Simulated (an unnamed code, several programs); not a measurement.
AgF (CsCl type), relaxed with PBE in the unnamed code (plane waves, PAW): space group Pm-3m (No. 221), cubic; conventional cell a = 3.035 Å, 13.98 Å³ an atom. Ag has 8 F at 2.63 Å; F has 8 Ag at 2.63 Å. The cell was then scaled with its shape and fractional coordinates held. Note: simulated data, non-magnetic, for a generated structure that need not be the stable one.

```
V (Å³/atom)  E (meV/atom)
     13.142         13.40
     13.562          3.17
     13.981          0.00
     14.820         10.12
```

(1) Pass a cubic E = c₀ + c₁u + c₂u² + c₃u³, with u = V − 13.876 Å³, through these points.

(2) Where is the minimum, and what bulk modulus follows?

(3) Predict the energy and the pressure at the withheld volume, 14.401 Å³.

## Answers

(1) c₀ = 0.20, c₁ = -3.699, c₂ = 17.535, c₃ = -2.6290 (meV and Å³).

(2) dE/du = 0 at u = +0.108, so V₀ = 13.98 Å³. B = V₀ d²E/dV² = 13.98 × (2c₂ + 6c₃u) = 13.98 × 33.364 = 467 meV/Å³, and 1 meV/Å³ is 0.16022 GPa: 75 GPa. A third-order Birch-Murnaghan fit to all five points gives 13.98 Å³ and 74 GPa.

(3) With u = +0.525: E ≈ 2.71 meV and P = −dE/dV ≈ -2.01 GPa. The run gives 2.73 meV and, from its stress, -1.99 GPa.

Run times: 5 of the runs behind this (PBE single point; inputs of 2 atoms) needed 0.53 to 0.74 s of wall time each (median 0.54 s), on 2 threads of Arm Neoverse V2. The hosts were shared, so the times are rough. The unnamed code was a development build.
